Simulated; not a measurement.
# Zr2Au: before and after

Level of theory: DFT PBE, scalar-relativistic, plane waves, PAW. All cells share a 420 eV cutoff and Γ-centred k meshes spaced at most 0.3 Å⁻¹ (0.19 for metals, 2π included).

The start was the cubic Laves (C15) type (Fd-3m, No. 227), relaxed within its symmetry. A cell of 6 atoms (1 times the primitive one) was then disturbed at random, relaxed without symmetry and relaxed once more on a fine mesh. The k mesh leaves about 4 meV/atom of noise in metals. Spin–orbit coupling is left out.

Before:

Space group Fd-3m:1 (No. 227). a = 7.959 Å, b = 7.959 Å, c = 7.959 Å, α = 90.00°, β = 90.00°, γ = 90.00°
| atom | site | symmetry | x | y | z |
| --- | --- | --- | --- | --- | --- |
| Zr | 16d | .-3m | 0.1250 | 0.6250 | 0.1250 |
| Au | 8a | -43m | 0.5000 | 0.0000 | 0.5000 |

After:

```
Zr Au
1.0
     2.64356    1.52626    5.11420
    -2.64356    1.52626    5.11420
     0.00000   -3.05251    5.11420
Zr Au
4 2
Direct
  0.50000 0.50000 0.50000
  0.67375 0.00000 0.32625
  0.00000 0.32625 0.67375
  0.32625 0.67375 0.00000
  0.83049 0.83049 0.83049
  0.16951 0.16951 0.16951
```

Task: Is this a distortion of the same structure or a reconstruction, and what lowers the energy?

Result: A reconstruction, from Fd-3m (No. 227) to R32 (No. 155). Each Zr has on average 7.5 Zr contacts in place of 6, longer on average (2.81 → 3.08 Å); each Au has on average 9 Zr contacts in place of 12, shorter on average (3.30 → 3.08 Å); Au–Au bonds form, at 3.05 Å where the closest pair was 3.45 Å apart.

Task: What does it gain?

Result: 388 meV/atom, with the volume going from 21.01 to 20.63 Å³/atom. Against the elements the energy goes from 0.13 to -0.26 eV/atom.

Cost: 4 runs of about 16 core-minutes in all, on Intel Xeon Platinum 8488C (Sapphire Rapids) (shared hosts).